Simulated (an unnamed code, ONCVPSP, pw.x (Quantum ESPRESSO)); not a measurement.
# What a changed setting does to a pw.x run (diamond Os)

Potential: optimised norm-conserving Vanderbilt (ONCV), ONCVPSP 4.0.1.1 (patched build), PBE; core [Kr] 4d10 4f14, reference 5s2 5p6 5d6 6s2; waves: 5s+6s: rc 1.55 bohr, ncon 4, nbas 8, qcut 7.1 1/bohr, 2 projectors; 5p: rc 1.50 bohr, ncon 4, nbas 7, qcut 8.6 1/bohr, 2 projectors, debl 1.3 Ha; 5d: rc 1.90 bohr, ncon 4, nbas 8, qcut 9.5 1/bohr, 2 projectors, debl 2.4 Ha; local part: polynomial inside 1.30 bohr (lpopt 5, dvloc0 0 Ha); core correction: Teter function, fcfact 4.25, rcfact 1.55. In the p channel the program set the typed energies aside and used -1.868, 0.250 Ha.

The reference run (k-mesh 8³, cutoffs 75/300 Ry, Fermi–Dirac 0.01 Ry, mixing_beta 0.4, conv_thr 1e-9, no spin) gives -1.55 GPa at 21.376 Å³/atom, where all-electron LAPW gives 0.80 GPa. This run, with its own iteration cap, changes electron_maxstep to 6, a wrong or extreme entry chosen on purpose.

```
&control
  calculation='scf', prefix='x', pseudo_dir='./', outdir='./tmp', tstress=.true., disk_io='none'
/
&system
  ibrav=0, nat=2, ntyp=1, ecutwfc=75, ecutrho=300, nbnd=26,
  occupations='smearing', smearing='fd', degauss=0.01
/
&electrons
  conv_thr=1e-09, mixing_beta=0.4, electron_maxstep=6
/
ATOMIC_SPECIES
Os 1.0 Os.UPF
CELL_PARAMETERS angstrom
  0.00000000 2.77529283 2.77529283
  2.77529283 0.00000000 2.77529283
  2.77529283 2.77529283 0.00000000
ATOMIC_POSITIONS crystal
Os 0.0000 0.0000 0.0000
Os 0.2500 0.2500 0.2500
K_POINTS automatic
8 8 8 0 0 0
```

```bash
pw.x < Os.scf.in > Os.scf.out
```

Problem. How does the run end?

Solution. It does not reach self-consistency within its iteration cap.

```
Message from routine setup:
     using ibrav=0 with symmetry is DISCOURAGED, use correct ibrav instead
     lattice parameter (alat)  =       7.4169  a.u.
     unit-cell volume          =     288.5048 (a.u.)^3
     number of electrons       =        32.00
     number of Kohn-Sham states=           26
     kinetic-energy cutoff     =      75.0000  Ry
     charge density cutoff     =     300.0000  Ry
     scf convergence threshold =      1.0E-09
     Exchange-correlation= PBE
     number of k points=    29  Fermi-Dirac smearing, width (Ry)=  0.0100
     iteration #  1     ecut=    75.00 Ry     beta= 0.40
     total energy              =    -407.64094611 Ry
     estimated scf accuracy    <       0.05172142 Ry
     iteration #  2     ecut=    75.00 Ry     beta= 0.40
     total energy              =    -407.63738424 Ry
     estimated scf accuracy    <       0.01509246 Ry
     iteration #  3     ecut=    75.00 Ry     beta= 0.40
     total energy              =    -407.63837894 Ry
     estimated scf accuracy    <       0.00015109 Ry
     iteration #  4     ecut=    75.00 Ry     beta= 0.40
     total energy              =    -407.63840563 Ry
     estimated scf accuracy    <       0.00003354 Ry
     iteration #  5     ecut=    75.00 Ry     beta= 0.40
     total energy              =    -407.63840729 Ry
     estimated scf accuracy    <       0.00000229 Ry
     iteration #  6     ecut=    75.00 Ry     beta= 0.40
     total energy              =    -407.63840797 Ry
     estimated scf accuracy    <       0.00000011 Ry
     convergence NOT achieved after   6 iterations: stopping
     Message from routine punch:
     Nothing written, as per user request (disk_io='none')
```

The run took about 58 s on one core of a shared host (Neoverse-N1, 64 threads, 124 GiB, load 57).

Quantum ESPRESSO was version 7.5.
